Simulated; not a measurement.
Polymorphs of InAg4Cl3

All numbers below come from DFT PBE, scalar-relativistic, plane waves, PAW. All cells share a 420 eV cutoff and Γ-centred k meshes spaced at most about 0.3 Å⁻¹ (about 0.25 or finer for metals, 2π included). No spin polarisation.

Energies over the elements count from the elements' standard structures at the same level (Cl₂ as a molecule), with no fitted energy shifts.

Temperature and zero-point effects are left out. Only the structures computed here compete, so a lower one can exist. The k mesh leaves some 4 meV/atom of noise in the energy of each metallic cell. Kohn–Sham gaps at this level usually fall short of measured ones.

Invented guesses were relaxed alike, and ends that match in structure were merged. ΔE counts from the first row. Coordination counts Cl atoms around Ag and In (those within 1.25 times the shortest such distance or 1.15 times the sum of covalent radii; a plus sign parts nearer from farther groups; the shortest distance is added where it is long for a bond; a slash parts the counts of unlike sites).

| # | reached from | type and space group | atoms | Å³/atom | coordination | ΔE (meV/atom) | gap on mesh (eV) |
| --- | --- | --- | --- | --- | --- | --- | --- |
| 1 | random cell | R3m (No. 160) | 8 | 30.6 | In 3, Ag 2/3 | 0 | 2.26 |
| 2 | random cell | R3m (No. 160) | 8 | 26.6 | In 3+6 from 3.5 Å, Ag 1/2+2 | 75 | 1.39 |
| 3 | random cell | P3m1 (No. 156) | 8 | 35.2 | In 3, Ag 1/3 | 80 | 0.95 |
| 4 | random cell | Pmmm (No. 47) | 8 | 24.3 | In 6 from 3.9 Å, Ag 2+2 | 101 | 0.00 |
| 5 | Pt4SeS3 type (P-4m2) | P-4m2 (No. 115) | 8 | 26.4 | In 2 from 4.0 Å, Ag 2/4 | 110 | 0.00 |
| 6 | Ca3PbSe4 type (Pmmm) | Pmmm (No. 47) | 8 | 23.7 | In 10 from 4.2 Å, Ag 2+2/4/4+2 | 159 | 0.00 |

The lowest: Space group R3m (No. 160), trigonal, a = 7.432 Å, c = 15.340 Å. Around In lie 3 Cl at 2.83 Å; around Ag on a site of symmetry 3m lie 3 Cl at 2.75 Å and 3 Ag at 2.76 Å; Ag on a site of symmetry m is surrounded by 2 Cl at 2.68 Å and 3 Ag at 2.76–2.78 Å; Cl has 3 Ag at 2.68–2.75 Å and 1 In at 2.83 Å. Its energy over the elements is −0.365 eV/atom. It lies below the elements, which doesn't yet make it stable against other compounds or structures. An observed structure of this formula, if there is one, may be missing.

```
CELL_PARAMETERS angstrom
3.71623 2.14556 5.11337
-3.71623 2.14556 5.11337
0.00000 -4.29113 5.11337
ATOMIC_POSITIONS crystal
In 0.19466 0.19466 0.19466
Ag 0.52648 0.52648 0.52648
Ag 0.54783 0.92246 0.54783
Ag 0.54783 0.54783 0.92246
Ag 0.92246 0.54783 0.54783
Cl 0.24783 0.73709 0.24783
Cl 0.24783 0.24783 0.73709
Cl 0.73709 0.24783 0.24783
```

The second: Space group R3m (No. 160), trigonal, a = 6.007 Å, c = 20.442 Å. In has 3 Ag at 3.12 Å and 3 Cl at 3.52 Å; Ag on a site of symmetry m has 2 Cl at 2.66–2.80 Å, 3 Ag at 2.76–2.77 Å, 2 Cl at 3.09 Å, 1 In at 3.12 Å and 2 Ag at 3.24 Å; Ag on a site of symmetry 3m has 1 Cl at 2.47 Å and 3 Ag at 2.76 Å; Cl on its first site has 3 Ag at 2.66 Å; 2 more sites not described. Counting Cl atoms around Ag and In, the first has In 3, Ag 2/3 and the second has In 3+6 from 3.5 Å, Ag 1/2+2. Cells relaxed within their symmetry can be saddle points.

```
In Ag Cl
1.0
     3.00329    1.73395    6.81413
    -3.00329    1.73395    6.81413
     0.00000   -3.46790    6.81413
In Ag Cl
1 4 3
Direct
  0.91462 0.91462 0.91462
  0.62976 0.09080 0.62976
  0.09080 0.62976 0.62976
  0.62976 0.62976 0.09080
  0.67340 0.67340 0.67340
  0.35761 0.35761 0.35761
  0.55241 0.55241 0.55241
  0.15232 0.15232 0.15232
```

Some candidate types were left out of the draw beforehand, so a known form may be missing.
